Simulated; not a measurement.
All numbers below come from an electronic-structure code, DFT PBE, scalar-relativistic, plane waves, PAW. All cells share a 420 eV cutoff and Γ-centred k meshes spaced about 0.3 Å⁻¹ or finer (0.25 for metals, 2π included). No spin polarisation.

Temperature and zero-point effects are left out.

Compare these two cells of YSF, each relaxed at this level.

1.

```
Y S F
1.0
     3.98228    0.00000    0.00000
    -1.99114    3.44876    0.00000
     0.00000    0.00000    8.54208
Y S F
2 2 2
Direct
  0.33333 0.66667 0.87133
  0.66667 0.33333 0.37133
  0.33333 0.66667 0.19562
  0.66667 0.33333 0.69561
  0.00000 0.00000 0.43305
  0.00000 0.00000 0.93305
```

2.

```
Y S F
1.0
    -1.86506    1.86506    7.12361
     1.86506   -1.86506    7.12361
     1.86506    1.86506   -7.12361
Y S F
2 2 2
Direct
  0.61859 0.61859 0.00000
  0.38141 0.38141 0.00000
  0.18088 0.18088 0.00000
  0.81912 0.81912 0.00000
  0.50000 0.00000 0.50000
  0.00000 0.50000 0.50000
```

Problem. Which form is favoured at zero pressure, and by what margin per atom?

Solution. Cell 1 is lower, by 39 meV/atom. Cell 1 has space group P6_3mc (No. 186), 19.6 Å³/atom and a gap of 3.18 eV on its mesh; cell 2 has space group I4/mmm (No. 139), 16.5 Å³/atom and a gap of 1.12 eV. Counting F or S atoms around Y (for each partner element, those within 1.25 times its shortest distance or 1.15 times the sum of covalent radii, where it is the nearest in units of that sum or under 1.3), cell 1 has Y 7 and cell 2 has Y 9. The lower one is the more open, so pressure narrows the difference. In cell 1, Y is surrounded by 3 F at 2.36 Å and 4 S at 2.75–2.77 Å; S has 4 Y at 2.75–2.77 Å and 6 F at 3.07–3.21 Å; F has 3 Y at 2.36 Å and 6 S at 3.07–3.21 Å. In cell 2, Y has 4 F at 2.52 Å and 5 S at 2.78–2.86 Å; S has 5 Y at 2.78–2.86 Å, 4 F at 3.18 Å and 4 S at 3.29 Å; around F lie 4 Y at 2.52 Å, 4 F at 2.64 Å and 4 S at 3.18 Å. Both come from trial cells of a structure search, whose lowest cell (P4/nmm, 16.4 Å³/atom) lies 80 meV/atom below the lower of the two. The part of the Crystallography Open Database at hand lists YSF in space group No. 194, which no cell shown has.

Kohn–Sham gaps at this level usually fall short of measured ones. With atoms moved at random, cell 1 came back. Cell 2 had no clear such test and can be a saddle point. Some candidate types were left out of the draw beforehand, so a known form may be missing.

Run times: 3 of the runs behind this (PBE cell relaxation; inputs of 6 atoms) needed 19 to 98 s of wall time each, on one thread of Arm Neoverse V2. Launch command: `dft run input.yaml --threads 1 --pin off --max-ram 2560MiB --backend cpu --events-out ev --progress --plain --runs-dir out`. The hosts were shared, so the times are rough. The program was a development build.
